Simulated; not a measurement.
Si₅Ge₂: start and end of a relaxation

Recipe of this trial structure of Si₅Ge₂: random cell by space group and Wyckoff sites (R3, No. 146). The dimensions are guesses.

POSCAR.start

```
Si Ge
1.0
     3.17817    1.83492    3.97213
    -3.17817    1.83492    3.97213
     0.00000   -3.66984    3.97213
Si Ge
5 2
Direct
  0.49243 0.49243 0.49243
  0.12496 0.12496 0.12496
  0.14077 0.20806 0.61125
  0.61125 0.14077 0.20806
  0.20806 0.61125 0.14077
  0.92729 0.92729 0.92729
  0.71967 0.71967 0.71967
```

Method: DFT PBE, scalar-relativistic, plane waves, PAW. Cutoff 420 eV, Gaussian smearing, Γ-centred meshes. Cell and atoms relax first on a coarse mesh, the cell is then made exact in the group found at 0.06 to 0.08 Å, and last on a converged mesh; the steps can't lower the symmetry of their start. No spin polarisation.

POSCAR.end

```
Si Ge
1.0
     3.28914    1.89899    4.36010
    -3.28914    1.89899    4.36010
     0.00000   -3.79797    4.36010
Si Ge
5 2
Direct
  0.11433 0.11433 0.11433
  0.88567 0.88567 0.88567
  0.71964 0.00000 0.28036
  0.28036 0.71964 0.00000
  0.00000 0.28036 0.71964
  0.69972 0.69972 0.69972
  0.30028 0.30028 0.30028
```

The symmetry goes from R3 (No. 146) to R32 (No. 155). The volume per atom grows by 17.6 %, from 19.9 to 23.3 Å³. The shortest distance goes from 2.20 Å (Si–Ge) to 2.37 Å (Si–Si). The end is written in a standard setting, so origin, axes and order of atoms can differ from the start's.

- Volume per atom: 23.34 Å³
- Density: 2.90 g/cm³
- Energy over the elements: +0.192 eV/atom
- Gap on the 6×6×6 mesh of the 7-atom cell: 0.72 eV

Energies over the elements count from the elements' standard structures at the same level, with no fitted energy shifts. It can't be a ground state, since the elements alone are lower.

The last run used Gaussian smearing of 0.02 eV. Kohn–Sham gaps at this level usually fall short of measured ones. A later test with randomly moved atoms came back to the same energy, though modes that don't fit the test's cell weren't probed.

Of two of the runs behind this (PBE cell relaxation; inputs of 7 atoms), the shorter needed 81 s of wall time and the longer 1.9 min, on one thread of Intel Xeon at 2.5 GHz (Skylake/Cascade Lake). Launch command: `dft run input.yaml --threads 1 --pin off --max-ram 2560MiB --backend cpu --events-out ev --progress --plain --runs-dir out`. The hosts were shared with other jobs. The program was a development build.
